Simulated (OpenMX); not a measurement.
Runs of OpenMX 3.8.5 on VAs. The structure is cubic, space group Pm-3m (No. 221). The conventional cell has a = 3.068 Å, b = 3.068 Å, c = 3.068 Å, α = 90.00°, β = 90.00°, γ = 90.00°. V (site symmetry m-3m) is surrounded by 8 As at 2.66 Å. Around As (site symmetry m-3m) lie 8 V at 2.66 Å. The cell was built by a generator and needn't be a form met in nature.

```tsv
U	gap on the mesh (eV)	moment (μB)
V U = 0 eV	none	0.00
V U = 2 eV	none	2.37
V U = 6 eV	none	(a)
V U = 4 eV	none	2.84
```

Alike in all rows: task single point; level PBE+U; potentials or basis OpenMX 2013 PBE set, V6.0-s3p2d2, As7.0-s3p2d2, grid cutoff 500 Ry; spin collinear, ferromagnetic start; cell as given; k mesh 7 × 7 × 7; smearing fermi-dirac 0.05 eV.

Question: Estimate the missing entries.

Answer: (a) 2.99.

Caveats: the basis of atomic orbitals isn't converged, which shifts pressures, moduli and gaps; the U is typed as a test and isn't derived for this compound; U acts on the first radial function of the shell alone, so its value doesn't carry over to other programs (some runs).

A k mesh can miss the band edges, and the runs leave out spin-orbit coupling on As.

A gap of «none» marks a metal or a gap under the smearing width.

Time and hardware: 4 timed runs behind this (PBE+U single point; inputs of 2 atoms) took 3.8 to 8.5 min of wall time each, on one thread of Intel Xeon 6975P-C (Granite Rapids). Launch command: `openmx VAs.dat -nt 1 > VAs.std`. The hosts were shared, so the times are rough.
